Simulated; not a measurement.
Method: DFT PBE, scalar-relativistic, plane waves, PAW. All cells share a 420 eV cutoff and Γ-centred k meshes spaced about 0.3 Å⁻¹ or finer (0.25 for metals, 2π included). No spin polarisation in the final relaxations.

Temperature and zero-point effects are left out. All come from trial cells, and lower structures may exist.

Question: Order these relaxed structures of Si2Sn by energy, lowest first, with the energy over the lowest of them.
A.

```
Si Sn
1.0
     3.78256    0.00000    0.00000
    -1.89128    3.27579    0.00000
     0.00000    0.00000    5.03703
Si Sn
2 1
Direct
  0.33333 0.66667 0.39878
  0.66667 0.33333 0.60122
  0.00000 0.00000 0.00000
```

B.

```
Si Sn
1.0
     4.02966    0.00000    0.00000
    -2.01483    3.48979    0.00000
     0.00000    0.00000   10.52424
Si Sn
4 2
Direct
  0.66667 0.33333 0.17905
  0.00000 0.00000 0.11278
  0.33333 0.66667 0.82095
  0.00000 0.00000 0.88722
  0.33333 0.66667 0.57143
  0.66667 0.33333 0.42857
```

C.

```
Si Sn
1.0
    -2.03609    6.22512    2.93739
     2.03609   -6.22512    2.93739
     2.03609    6.22512   -2.93739
Si Sn
4 2
Direct
  0.79187 0.36073 0.43115
  0.20813 0.63927 0.56885
  0.42958 0.36073 0.06885
  0.57042 0.63927 0.93115
  0.16234 0.41234 0.75000
  0.83766 0.58766 0.25000
```

Answer: C (0 meV/atom), B (74 meV/atom), A (112 meV/atom). Forms: C Si and Sn ordered on diamond sites, Imma; B Si and Sn ordered on diamond sites, P-3m1; A P-3m1. Counting Si atoms around Sn (those within 1.25 times the shortest such distance or 1.15 times the sum of covalent radii; the shortest distance is added where it exceeds 1.18 times the sum of covalent radii): C has Sn 2; B has Sn 1; A has Sn 6 from 3.0 Å. Even the lowest lies +0.13 eV/atom against the elements.

Cells relaxed within their symmetry can be saddle points. Some types were kept out of the candidates beforehand, so the set may lack a known form.

Run times: 6 of the runs behind this (PBE cell relaxation; inputs of 3 to 6 atoms) needed 7.3 s to 2.6 min of wall time each (median 28 s), on one thread of Intel Xeon Platinum 8488C (Sapphire Rapids). Launch command: `dft run input.yaml --threads 1 --pin off --max-ram 2560MiB --backend cpu --events-out ev --progress --plain --runs-dir out`. The hosts were shared, so the times are rough. The program was a development build.
